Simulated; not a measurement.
Crystal: CrN.

```xyz
2
Lattice="2.6065 0.0000 0.0000 0.0000 2.6065 0.0000 0.0000 0.0000 2.6065" Properties=species:S:1:pos:R:3 pbc="T T T"
Cr    0.0000    0.0000    0.0000
N     1.3032    1.3032    1.3032
```

The cell comes from a database or a generator and needn't be the stable form of this composition.

Alike in all runs: program unnamed; functional PBE; potentials or basis built-in PAW; cutoff 420 eV (not typed: the program's choice for these potentials); k mesh 10 × 10 × 10; occupations fermi-dirac, width 0.05 eV.

The same cell was started in several ways:

```csv
start,free energy over the lowest (meV/atom),net moment (μB),site or absolute moments (μB),gap
"collinear spin, random start of up to 1.38 μB",0.0,-1.08,Cr -1.15; N +0.21,none (metal or under the smearing width)
"collinear spin, ferromagnetic start of up to 3 μB",0.0,1.08,Cr +1.15; N -0.21,none (metal or under the smearing width)
no spin polarisation,59.2,-,-,none (metal or under the smearing width)
"collinear spin, ferromagnetic start of up to 4.5 μB",0.0,1.08,Cr +1.15; N -0.21,none (metal or under the smearing width)
```

Allowing spin polarisation gains 59 meV/atom. A still lower state may exist.

Caveats: the cell is far from rest, so the order of the states can change on relaxing; a cell with one magnetic atom can't hold antiferromagnetic order, which such compounds often take (some runs); the moment fell far below its start of 4.5 μB, so a state of higher moment may lie lower in energy (some runs).

Timing: 4 timed runs behind this (PBE single point; inputs of 2 atoms) needed 0.74 to 2.1 s of wall time each, on 2 threads of Intel Xeon Platinum 8375C (Ice Lake). Launch command: `dft run input.yaml --threads 2 --pin off --max-ram 5632MiB --backend cpu --events-out ev --progress --plain --runs-dir out`. The hosts were shared with other jobs. The program was a development build.
